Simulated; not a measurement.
# Structure optimisation: manganese, simple cubic

Computed with DFT, PBE, plane waves (420 eV) with PAW, scalar-relativistic.

k-point mesh 13×13×13, Fermi-Dirac smearing 0.05 eV, starting moments 3.00 μB. Cell and atoms relax.

Starting structure:

```yaml
crystal:
  lattice:
    - [2.3324620846, 0.0, 0.0]
    - [0.0, 2.3324620846, 0.0]
    - [0.0, 0.0, 2.3324620846]
  atoms:
    - { symbol: Mn, position: [0.0, 0.0, 0.0], spin: 3.0 }
hamiltonian:
  xc: pbe
  pseudopotentials:
    kind: paw
    paw:
      Mn: "pseudopotentials/Mn.paw"
basis:
  ecutwfc: 420
  fft_grid_basis: typed
kpoints:
  mp_grid: { grid: [13, 13, 13], shift: [0, 0, 0] }
magnetization:
  spin_polarized: true
scf:
  occupations: { method: fermi_dirac, width: 0.05 }
relax:
  max_steps: 60
  f_tol: 0.01
  cell: {}
```

Problem. What cell does the relaxation end in?

Solution. Pm-3m (spin ignored) with a = 2.287 Å; 11.97 Å³ per atom against 12.69 at the start (-5.7 %).

Problem. How much energy does the relaxation gain?

Solution. 23.4 meV per atom.

Problem. Which magnetic state does it end in?

Solution. ferromagnetic, net 0.46 μB per atom; moments 0.44 μB.

The PBE relaxation behind this took 26 s of wall time on one thread of Intel Xeon Platinum 8259CL (Skylake/Cascade Lake). Launch command: `dft run input.yaml --threads 1 --pin off --max-ram 3584MiB --backend cpu --events-out ev --progress --plain --runs-dir out`. The host was shared, and the program was a development build.
